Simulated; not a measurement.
## Two states of NiSbO$_{3}$

```
CELL_PARAMETERS angstrom
2.74944 4.76218 0.00000
8.24832 -4.76218 0.00000
-2.74944 1.58739 4.55703
ATOMIC_POSITIONS crystal
Sb 0.00000 0.00000 0.00000
Sb 0.50000 0.50000 0.00000
Sb 0.00000 0.50000 0.50000
Sb 0.50000 0.00000 0.50000
Ni 0.00000 0.22080 0.66240
Ni 0.50000 0.72080 0.66240
Ni 0.00000 0.72080 0.16240
Ni 0.50000 0.22080 0.16240
O 0.23170 0.16600 0.85510
O 0.73170 0.66600 0.85510
O 0.20560 0.72870 0.85510
O 0.70560 0.22870 0.85510
O 0.06270 0.46040 0.85510
O 0.56270 0.96040 0.85510
O 0.26830 0.16600 0.35510
O 0.76830 0.66600 0.35510
O 0.29440 0.72870 0.35510
O 0.79440 0.22870 0.35510
O 0.43730 0.46040 0.35510
O 0.93730 0.96040 0.35510
```

Single point with PBE, with U_eff = 4.83 eV on Ni d (atomic projectors). Cutoff 420 eV, PAW datasets, 4×3×4 Γ-centred k mesh, fermi-dirac filling (width 0.1 eV).

State A: Ni5 down, Ni6 down, Ni7 down, Ni8 down (collinear spin). State B: Ni5 up, Ni6 down, Ni7 down, Ni8 down (collinear spin).

Question: Compare the two self-consistent states.

Answer: State A is lower by 14.6 meV an atom at zero smearing; in free energy at this smearing B lies +12.5 meV an atom from A.

```json
{"state": "A", "free energy (meV/atom)": "0.0", "largest moment in a small sphere (μB)": "1.29", "net moment (μB/cell)": "4.47", "gap on mesh (eV)": "metal", "pressure (GPa)": "-1.8", "largest force (eV/Å)": "1.34"}
{"state": "B", "free energy (meV/atom)": "12.5", "largest moment in a small sphere (μB)": "1.41", "net moment (μB/cell)": "1.87", "gap on mesh (eV)": "metal", "pressure (GPa)": "-1.8", "largest force (eV/Å)": "1.59"}
```

Origin: a known structure type with other elements, at an estimated volume, so it need not be a known compound. Caveats: another magnetic order, which this cell may not hold, can open a gap; the k mesh is coarse if the cell is a metal; atoms or cell far from equilibrium.

Of two timed runs behind this (inputs of 20 atoms), the shorter took 4 min of wall time and the longer 4.6 min, on 4 threads of Arm Neoverse N1. Launch command: `dft run input.yaml --threads 4 --pin off --max-ram 9216MiB --backend cpu --events-out ev --progress --plain --runs-dir out`. The hosts were shared, so the times are rough. The program was a development build.
